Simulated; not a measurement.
Na3P, BiF3 type at its r2SCAN geometry, run in a PAW code at 3 levels of theory. These are computed values for a spin-unpolarised cell that may be hypothetical; none is a measurement.

The r2SCAN input:
```yaml
crystal:
  lattice:
    - [0.0, 3.4581219181, 3.4581219181]
    - [3.4581219181, 0.0, 3.4581219181]
    - [3.4581219181, 3.4581219181, 0.0]
  atoms:
    - { symbol: Na, position: [0.25, 0.25, 0.25] }
    - { symbol: Na, position: [0.75, 0.75, 0.75] }
    - { symbol: Na, position: [0.5, 0.5, 0.5] }
    - { symbol: P, position: [0.0, 0.0, 0.0] }
kpoints:
  mp_grid: { grid: [6, 6, 6] }
  band_path:
    path:
      - [0.0, 0.0, 0.0]
      - [0.5, 0.0, 0.5]
      - [0.625, 0.25, 0.625]
      - [0.375, 0.375, 0.75]
      - [0.5, 0.5, 0.5]
      - [0.5, 0.25, 0.75]
    npoints: 1
hamiltonian:
  xc: r2scan
scf:
  occupations: { method: fixed }
  n_extra_bands: 5
output:
  forces: true
  stress: true
  eigenvalues: true
```

Main results, then, where recorded, the levels near the gap in eV from the Fermi energy (columns number the bands from 0), one row a point of the path (Γ, X, U, K, L, W):
```
Crystal: 4 atoms, lattice volume = 82.709 Å³
Symmetry: 48 space group operations
Space group: Fm-3m (ITA 225)
```
```
Basis set: ecut = 500 eV, 2085 PW (Γ)
k-points: 16 of 216
SCF converged after 6 iterations
Free energy (F): -5226.678810 eV
Fermi energy:    4.029288 eV
--- Stress (GPa, compression-positive) ---
        0.014145       0.000000       0.000000
        0.000000       0.014145       0.000000
        0.000000       0.000000       0.014145
  P = ⅓ Tr σ = 0.0141 GPa (0.141 kbar)
```
```tsv
band_13	band_14	band_15	band_16	band_17	band_18
0.000	0.000	0.000	1.307	5.357	5.357
-2.129	-0.787	-0.787	1.790	3.792	7.552
-1.840	-1.561	-0.620	2.612	4.780	6.270
-1.840	-1.561	-0.620	2.612	4.780	6.270
-2.490	-0.243	-0.243	3.002	4.646	4.646
-1.578	-1.578	-1.124	3.238	4.937	5.631
```

The r2SCAN gap is direct at Γ: 1.31 eV.

DDH-PBE0. Against the first input these blocks differ (the band path and keys that only write files left aside):
```yaml
crystal:
  host: atoms
kpoints:
  mp_grid: { grid: [4, 4, 4] }
hamiltonian:
  xc:
    exchange: pbe
    correlation: pbe
    exx: { coeff: inverse_dielectric }
```

```
ε∞ on k-mesh 4×4×4 of a primitive cell: xx 8.2974, yy 8.2974, zz 8.2974; 3/Tr ε∞, of that cell with its empty space = 0.12051956771005604
Basis set: ecut = 420 eV, 1639 PW (Γ)
k-points: 8 of 64
hybrid outer 1: dexx = +1.065e-3 eV, tail = 1.28e-6 eV
hybrid outer 2: dexx = +1.374e-8 eV, tail = 7.47e-9 eV, Δε = 7.30e-4 eV
hybrid SCF converged: 2 outer / 8 inner (+4 warm-up)
Free energy (F): -5216.854504 eV
Fermi energy:    3.826044 eV
--- Stress (GPa, compression-positive) ---
        0.498454       0.000000       0.000000
        0.000000       0.498454       0.000000
        0.000000       0.000000       0.498454
  P = ⅓ Tr σ = 0.4985 GPa (4.985 kbar)
```
```tsv
band_13	band_14	band_15	band_16	band_17	band_18
0.000	0.000	0.000	1.296	5.584	5.584
-2.286	-0.838	-0.838	1.926	3.939	7.632
-1.980	-1.688	-0.659	2.775	4.958	6.506
-1.980	-1.688	-0.659	2.775	4.958	6.506
-2.687	-0.257	-0.257	3.092	4.897	4.897
-1.697	-1.697	-1.219	3.446	5.124	5.805
```

The DDH-PBE0 gap is direct at Γ: 1.30 eV. The mean stress, +0.5 GPa, is small, and the program warns that its thresholds are loose for a hybrid's stress.

Problem. In the first input these blocks are replaced (the band path and keys that only write files left aside):
```yaml
kpoints:
  mp_grid: { grid: [4, 4, 4] }
hamiltonian:
  xc: hf
```
What comes out?

Solution.
```
Basis set: ecut = 420 eV, 1639 PW (Γ)
k-points: 8 of 64
hybrid outer 1: dexx = +4.342e-1 eV, tail = 4.79e-3 eV
hybrid outer 2: dexx = +1.878e-4 eV, tail = 2.59e-5 eV, Δε = 6.23e-2 eV
hybrid outer 3: dexx = +7.201e-7 eV, tail = 7.15e-8 eV, Δε = 2.18e-3 eV
hybrid SCF converged: 3 outer / 15 inner (+4 warm-up)
Free energy (F): -5174.947669 eV
Fermi energy:    2.021679 eV
--- Stress (GPa, compression-positive) ---
        1.688482       0.000000       0.000000
        0.000000       1.688482       0.000000
        0.000000       0.000000       1.688482
  P = ⅓ Tr σ = 1.6885 GPa (16.885 kbar)
```
```tsv
band_13	band_14	band_15	band_16	band_17	band_18
0.000	0.000	0.000	6.828	11.336	11.336
-2.945	-1.129	-1.129	7.178	9.487	14.455
-2.534	-2.085	-0.882	8.158	10.767	12.581
-2.534	-2.085	-0.882	8.158	10.767	12.581
-3.412	-0.360	-0.360	8.712	10.529	10.529
-2.164	-2.164	-1.433	8.897	11.024	11.801
```
With Hartree-Fock the gap is 6.83 eV and direct, at Γ. The mean pressure is +1.7 GPa (compression positive), so Hartree-Fock would enlarge the cell's volume. The stress of a hybrid is loosely converged here.

The hybrids run on coarser meshes, which limits their stresses and small splittings of levels.

Totals of different functionals can't be compared.

The meshes of the hybrids are coarse, so their gaps aren't converged to the digits shown.

Run times: 7 timed runs behind this (inputs of 4 atoms) took 4.2 to 76 s of wall time each (median 15 s), on 2 threads of Arm Neoverse N1. Of these: PBE band structure, 4.2 s; r2SCAN single point, 5.3 s; PBE relaxation, 11 s; r2SCAN relaxation, 15 s. Launch command: `dft run input.yaml --threads 2 --pin off --max-ram 2211MiB --backend cpu --events-out ev --progress --plain --runs-dir out`. This isn't a like-for-like benchmark. The machines were shared, and the program was a development build.
